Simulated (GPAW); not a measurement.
Runs of GPAW 26.7.0 on CoO. The structure is hexagonal, space group P-6m2 (No. 187). The conventional cell has a = 2.828 Å, b = 2.828 Å, c = 2.722 Å, α = 90.00°, β = 90.00°, γ = 120.00°. Co (site symmetry -6m2) has 6 O at 2.13 Å as nearest neighbours. Around O (site symmetry -6m2) lie 6 Co at 2.13 Å. The cell was built by a generator and needn't be a form met in nature.

| level | potentials or basis | gap on the mesh (eV) | pressure (GPa) | moment (μB) | relaxed volume (Å³/atom) |
| --- | --- | --- | --- | --- | --- |
| PBE | GPAW PAW data sets (gpaw-data 1.2.1), pw | none | 0.0 | 3.00 | (a) |
| PBE+D3(BJ) | GPAW PAW data sets (gpaw-data 1.2.1), pw | none | -0.1 | 3.00 | 9.26 |
| RPBE | the program's PAW data sets (release 1.2.1) made for this functional, pw | none | -0.2 | 3.00 | 9.79 |
| revPBE | the program's PAW data sets (release 1.2.1) made for this functional, pw | none | -0.1 | 3.00 | 9.70 |

Alike in all rows: task relaxation of cell and atoms; spin collinear, ferromagnetic start; cell relaxed; k mesh 8 × 8 × 7; cutoff (eV) 800; smearing fermi-dirac 0.05 eV.

Q: Fill in the values left out.

A: (a) 9.45.

Caveats: each step starts from the last one's moments, so a moment once lost doesn't come back; the real-space grid changes only in steps as the cell moves; a cell with one magnetic atom can't hold antiferromagnetic order, which such compounds often take; semilocal functionals often make such compounds metallic where correlation or magnetic order opens a gap, which also shifts bond lengths; pairwise dispersion overbinds metals, which lowers pressure and volume (some runs).

A gap of «none» marks a metal or a gap under the smearing width.

Wall time of the runs with 2 atoms in the input: PBE cell relaxation, 76 s; PBE+D3(BJ) cell relaxation, 2.1 min; revPBE cell relaxation, 2.8 min; RPBE cell relaxation, 2.9 min. They ran on one thread of Arm Neoverse V1. This isn't a like-for-like benchmark. The hosts were shared, so the times are rough.
